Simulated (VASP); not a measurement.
# TiTe (F-43m) in VASP: electric field gradients with PBE

Aim: the electric field gradients of TiTe with PBE.

Everything below comes from runs of VASP 6.6.1. Logs are shortened: lines on timing, memory, paths and dates and some standing lists are left out, and cuts for length are marked.

**1. The undisturbed crystal**

Symmetry: F-43m, No. 216, cubic system. Conventional cell: a = 6.250 Å, b = 6.250 Å, c = 6.250 Å, α = 90.00°, β = 90.00°, γ = 90.00°. Ti (site symmetry -43m) is surrounded by 4 Te at 2.71 Å. Te (site symmetry -43m) is surrounded by 4 Ti at 2.71 Å.

The cell comes from a database or a generator and needn't be the stable form of this composition.

**2. Electric field gradients, PBE (xy shear strain of -3 %, PAW files)**

The input, INCAR:

```
SYSTEM = TiTe
PREC = Accurate
ENCUT = 520
EDIFF = 1E-8
ISMEAR = -1
SIGMA = 0.03
LREAL = .False.
LASPH = .True.
NELM = 100
ALGO = Fast
ISIF = 2
LWAVE = .False.
LCHARG = .False.
GGA = PE
LEFG = .True.
NBANDS = 16
```

The input, KPOINTS:

```
regular mesh
0
Gamma
  10 10 10
  0 0 0
```

The input, POSCAR:

```
TiTe
1.0
   -0.0468767952      3.1251196778      3.1251196778
    3.1251196778     -0.0468767952      3.1251196778
    3.0782428826      3.0782428826      0.0000000000
Ti Te
1 1
Direct
    0.0000000000      0.0000000000      0.0000000000
    0.2500000000      0.2500000000      0.2500000000
```

Potentials or basis: VASP PAW PBE potentials, release 64 (Ti_sv, Te).

On the command line:

```
> cat potpaw_PBE.64/Ti_sv/POTCAR potpaw_PBE.64/Te/POTCAR > POTCAR
> mpirun -np 1 vasp_std > vasp.out
```

OUTCAR:

```text
SYSTEM = TiTe
   PREC = Accurate
   ENCUT = 520
   EDIFF = 1E-8
   ISMEAR = -1
   LREAL = .False.
   LASPH = .True.
   NELM = 100
   ISIF = 2
   GGA = PE

 ion  position               nearest neighbor table
   1  0.000  0.000  0.000-   2 2.68   2 2.68   2 2.73   2 2.73
   2  0.250  0.250  0.250-   1 2.68   1 2.68   1 2.73   1 2.73

  LATTYP: Found a body centered orthorhombic cell.
 ALAT       =     4.3532928329
 B/A-ratio  =     1.0304568528
 C/A-ratio  =     1.4357498095

  Lattice vectors:

 A1 = (   0.0468767952,  -3.1251196778,  -3.1251196778)
 A2 = (  -0.0468767952,   3.1251196778,  -3.1251196778)
 A3 = (   3.1251196778,  -0.0468767952,   3.1251196778)

Analysis of symmetry for initial positions (statically):
=====================================================================
 Subroutine PRICEL returns:
 Original cell was already a primitive cell.

 Routine SETGRP: Setting up the symmetry group for a
 body centered orthorhombic supercell.

 Subroutine GETGRP returns: Found  4 space group operations
 (whereof  4 operations were pure point group operations)
 out of a pool of  8 trial point group operations.

The static configuration has the point symmetry C_2v.

Analysis of symmetry for dynamics (positions and initial velocities):
=====================================================================
 Subroutine PRICEL returns:
 Original cell was already a primitive cell.

 Routine SETGRP: Setting up the symmetry group for a
 body centered orthorhombic supercell.

 Subroutine GETGRP returns: Found  4 space group operations
 (whereof  4 operations were pure point group operations)
 out of a pool of  8 trial point group operations.

The dynamic configuration has the point symmetry C_2v.

 Subroutine INISYM returns: Found  4 space group operations
 (whereof  4 operations are pure point group operations),
 and found     1 'primitive' translations

----------------------------------------------------------------------------------------

                                     Primitive cell

  volume of cell :      61.0284

  direct lattice vectors                    reciprocal lattice vectors
    -0.046876795  3.125119678  3.125119678    -0.157629431  0.157629431  0.159993873
     3.125119678 -0.046876795  3.125119678     0.157629431 -0.157629431  0.159993873
     3.078242883  3.078242883  0.000000000     0.162430328  0.162430328 -0.159993873

  length of vectors
     4.419835227  4.419835227  4.353292833     0.274394086  0.274394086  0.279937961

  position of ions in fractional coordinates (direct lattice)
     0.000000000  0.000000000  0.000000000
     0.250000000  0.250000000  0.250000000

  ion indices of the primitive-cell ions
   primitive index   ion index
                 1           1
                 2           2

----------------------------------------------------------------------------------------

 KPOINTS: regular mesh

Automatic generation of k-mesh.
 Grid dimensions read from file:
 generate k-points for:   10   10   10

 Generating k-lattice:

  Cartesian coordinates                     Fractional coordinates (reciprocal lattice)
    -0.015762943  0.015762943  0.015999387     0.100000000  0.000000000  0.000000000
     0.015762943 -0.015762943  0.015999387     0.000000000  0.100000000  0.000000000
     0.016243033  0.016243033 -0.015999387    -0.000000000 -0.000000000  0.100000000

  Length of vectors
     0.027439409  0.027439409  0.027993796

  Shift w.r.t. Gamma in fractional coordinates (k-lattice)
     0.000000000  0.000000000  0.000000000

 Subroutine IBZKPT returns following result:
 ===========================================

 Found    171 irreducible k-points:

 Following reciprocal coordinates:
            Coordinates               Weight
  0.000000  0.000000  0.000000      1.000000
  0.100000  0.000000  0.000000      4.000000
  0.200000  0.000000  0.000000      4.000000
  0.300000  0.000000  0.000000      4.000000
  0.400000  0.000000  0.000000      4.000000
  0.500000  0.000000  0.000000      2.000000
[... 16 lines left out ...]
  0.300000  0.300000  0.000000      2.000000
  0.400000  0.300000  0.000000      4.000000
 [... further k-points ...]
   k-points           NKPTS =    171   k-points in BZ     NKDIM =    171   number of bands    NBANDS=     16
   number of dos      NEDOS =    301   number of ions     NIONS =      2
   total plane-waves  NPLWV =  41472
   dimension x,y,z NGX =    36 NGY =   36 NGZ =   32
   dimension x,y,z NGXF=    72 NGYF=   72 NGZF=   64
   ions per type =               1   1
   NGX,Y,Z   is equivalent  to a cutoff of  13.54, 13.54, 12.22 a.u.
   NGXF,Y,Z  is equivalent  to a cutoff of  27.08, 27.08, 24.44 a.u.
 SYSTEM =  TiTe
   PREC   = accura    normal or accurate (medium, high low for compatibility)
   ISTART =      0    job   : 0-new  1-cont  2-samecut
   ICHARG =      2    charge: 1-file 2-atom 10-const
   ISPIN  =      1    spin polarized calculation?
   LNONCOLLINEAR =      F non collinear calculations
   LSORBIT =      F    spin-orbit coupling
   LASPH  =      T    aspherical Exc in radial PAW
   ENCUT  =  520.0 eV  38.22 Ry    6.18 a.u.   8.22  8.22  8.09*2*pi/ulx,y,z
   NELM   =    100;   NELMIN=  2; NELMDL= -5     # of ELM steps
   EDIFF  = 0.1E-07   stopping-criterion for ELM
   LREAL  =      F    real-space projection
   EDIFFG = 0.1E-06   stopping-criterion for IOM
   NSW    =      0    number of steps for IOM
   IBRION =     -1    ionic relax: 0-MD 1-quasi-New 2-CG
   NFREE  =      0    steps in history (QN), initial steepest desc. (CG)
   ISIF   =      2    stress and relaxation
   ISYM   =      2    0-nonsym 1-usesym 2-fastsym
   POTIM  = 0.5000    time-step for ionic-motion
   TEBEG  =    0.0;   TEEND  =   0.0 temperature during run
   PSTRESS=    0.0 pullay stress
   NELECT =      18.0000    total number of electrons
   NUPDOWN=      -1.0000    fix difference up-down
   EMIN   =  10.00;   EMAX   =-10.00  energy-range for DOS
   EFERMI =   0.00;   METHOD = LEGACY
   ISMEAR =    -1;   SIGMA  =   0.03  broadening in eV -4-tet -1-fermi 0-gaus
   EFERMI_NEDOS =   21; number of points for ismear=-14 and -15
   IALGO  =     68    algorithm
   IMIX   =      4    mixing-type and parameters
     AMIX     =   0.40;   BMIX     =  1.00
     AMIX_MAG =   1.60;   BMIX_MAG =  1.00
  volume/ion in A,a.u.               =      30.51       205.92
  Fermi-wavevector in a.u.,A,eV,Ry     =   1.089737  2.059304 16.157274  1.187526
  Thomas-Fermi vector in A             =   2.225946
   LORBIT       =      0    0 simple, 1 ext, 2 COOP (PROOUT), +10 PAW based schemes
   GGA     = PE    functional components
   LHFCALC =     F    Hartree Fock is set to
   AEXX    =    0.0000 exact exchange contribution
   IVDW    =     0    specifies the selected vdW correction
   LEPSILON=     F    determine dielectric tensor
   LRPA    =     F    only Hartree local field effects (RPA)
 non-spin polarized calculation
 RMM-DIIS sequential band-by-band and
  energy-cutoff  :      520.00
  volume of cell :       61.03
 maximum number of plane-waves:      1662
 NGX is ok and might be reduce to    36
   NGX = 17   NGY = 17   NGZ = 17

 number of electron      17.9999998 magnetization

 Free energy of the ion-electron system (eV)
  ---------------------------------------------------
  ext. energy  EPLUGINS =         0.00000000
  ---------------------------------------------------
  free energy    TOTEN  =       -11.06570319 eV

  energy without entropy =      -11.04870860  energy(sigma->0) =      -11.05720590

 E-fermi :   5.7185     XC(G=0):  -9.0060

 val. band max:        5.7183114757   @ k =  -0.3000   0.1000   0.3000
 cond. band min:       5.7194124053   @ k =  -0.4000   0.3000   0.2000
 fundamental gap:      0.0011009296
 Fermi energy:         5.7184709409

 k-point     1 :       0.0000    0.0000    0.0000
  band No.  band energies     occupation
      1     -51.8938      2.00000
      2     -28.1887      2.00000
      3     -28.1847      2.00000
      4     -28.1830      2.00000
      5      -6.7267      2.00000
      6       2.4190      2.00000
[... 8 lines left out ...]
     15      10.6505      0.00000
     16      10.8739      0.00000
[... 419 lines left out ...]
 k-point    24 :       0.4000    0.3000    0.0000
  band No.  band energies     occupation
      1     -51.8931      2.00000
      2     -28.1958      2.00000
      3     -28.1921      2.00000
      4     -28.1864      2.00000
      5      -6.0757      2.00000
      6       1.0047      2.00000
[... 8 lines left out ...]
     15      10.5444      0.00000
     16      12.9666      0.00000

 [... further k-points ...]
[... 5 lines left out ...]
  --------------------------------------------------------------------------------------
  -------------------------------------------------------------------------------------
  Total        0.0155664      0.0155664      0.0317490      0.4485393      0.0000000      0.0000000
  in kB        0.4086649      0.4086649      0.8335042     11.7754862      0.0000000      0.0000000
  external PRESSURE =       0.5502780 kB  Pullay stress =       0.0000000 kB

 VOLUME and BASIS-vectors are now :
 -----------------------------------------------------------------------------
  energy-cutoff  :      520.00
  volume of cell :       61.03
      direct lattice vectors                 reciprocal lattice vectors
    -0.046876795  3.125119678  3.125119678    -0.157629431  0.157629431  0.159993873
     3.125119678 -0.046876795  3.125119678     0.157629431 -0.157629431  0.159993873
     3.078242883  3.078242883  0.000000000     0.162430328  0.162430328 -0.159993873

 POSITION                                       TOTAL-FORCE (eV/Angst)
 -----------------------------------------------------------------------------------
      0.00000      0.00000      0.00000         0.000000      0.000000     -0.333697
      1.53912      1.53912      1.56256        -0.000000     -0.000000      0.333697
 -----------------------------------------------------------------------------------
    total drift:                               -0.000002     -0.000002      0.000532

  FREE ENERGIE OF THE ION-ELECTRON SYSTEM (eV)
  ---------------------------------------------------
  free  energy   TOTEN  =       -11.0657031935 eV

  energy  without entropy=      -11.0487085988  energy(sigma->0) =      -11.05720590

 Electric field gradients (V/A^2)
---------------------------------------------------------------------
 ion       V_xx      V_yy      V_zz      V_xy      V_xz      V_yz
---------------------------------------------------------------------
   1       0.065     0.065    -0.131    -4.537    -0.000    -0.000
   2       0.098     0.098    -0.195   -16.368     0.000     0.000
---------------------------------------------------------------------

 Electric field gradients after diagonalization (V/A^2)
 (convention: |V_zz| > |V_xx| > |V_yy|)
----------------------------------------------------------------------
 ion       V_xx      V_yy      V_zz     asymmetry (V_yy - V_xx)/ V_zz
----------------------------------------------------------------------
   1      -4.472    -0.131     4.602       0.943
   2     -16.270    -0.195    16.466       0.976
----------------------------------------------------------------------

           NMR quadrupolar parameters

 Cq : quadrupolar parameter    Cq=e*Q*V_zz/h
 eta: asymmetry parameters     (V_yy - V_xx)/ V_zz
 Q  : nuclear electric quadrupole moment in mb (millibarn)
----------------------------------------------------------------------
 ion       Cq(MHz)       eta       Q (mb)
----------------------------------------------------------------------
   1       0.011       0.943       1.000
   2       0.040       0.976       1.000
----------------------------------------------------------------------
```

Wall time 7.1 min (1 thread of Intel Xeon Platinum 8488C (Sapphire Rapids), shared host); peak memory 0.33 GiB.

What came out:

```yaml
Free_energy: -11.0657 eV
Pressure: 0.1 GPa
Largest_force: 0.334 eV/Å
Band_gap_on_the_k_mesh: none (metal or under the smearing width)
```

Forces in eV/Å, atoms in the order of the input:
```
Ti   0.000  0.000 -0.334
Te   0.000  0.000  0.334
```

Electric field gradients, principal values (V/Å²):
| atom | Vxx | Vyy | Vzz |
| --- | --- | --- | --- |
| 1 Ti | -0.131 | -4.472 | 4.602 |
| 2 Te | -0.195 | -16.270 | 16.466 |
